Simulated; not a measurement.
This GaF structure is the end of a relaxation. The cell was found from a structure generator's guess, not taken from experiment.

Theory: DFT PBE, scalar-relativistic, plane waves, PAW. Cutoff 420 eV, Γ-centred mesh, Gaussian smearing, no spin polarisation.

```
Ga F
1.0
     3.16592    0.00000    0.00000
     0.00000    3.16592    0.00000
     0.00000    0.00000    3.16592
Ga F
1 1
Direct
  0.00000 0.00000 0.00000
  0.50000 0.50000 0.50000
```

The zero of energy is the elements' standard structures at the same level (F₂ as a molecule); no fitted shifts are applied.

Problem. What space group does it have?

Solution. Pm-3m (No. 221), the caesium chloride type. Conventional cell: a = 3.166 Å. Ga has 8 F at 2.74 Å and 6 Ga at 3.17 Å; around F lie 8 Ga at 2.74 Å and 6 F at 3.17 Å (long contacts).

Problem. How far does it lie from the elements in energy?

Solution. −1.341 eV/atom.

Problem. Is it a metal?

Solution. No, the gap on the 12×12×12 mesh is 0.34 eV.

The last run used a 12×12×12 mesh for its 2-atom cell and Gaussian smearing of 0.02 eV. Kohn–Sham gaps at this level usually fall short of measured ones. Small gaps are read on the mesh alone, and bands can cross between its points. A structure relaxed within its symmetry needn't be a true minimum. Another cell of GaF relaxed alike, in F-43m, lies 53 meV/atom lower, so this cell isn't the stable form at this level.

Wall times with 2 atoms in the input, where recorded: PBE single point, 0.58 s; PBE cell relaxation (4 runs), 1 to 5 s each. They ran on one thread of AMD EPYC 9R45 (Zen 5). Launch command: `dft run input.yaml --threads 1 --pin off --max-ram 2048MiB --backend cpu --events-out ev --progress --plain --runs-dir out`. This isn't a like-for-like benchmark. The hosts were shared, and the program was a development build.
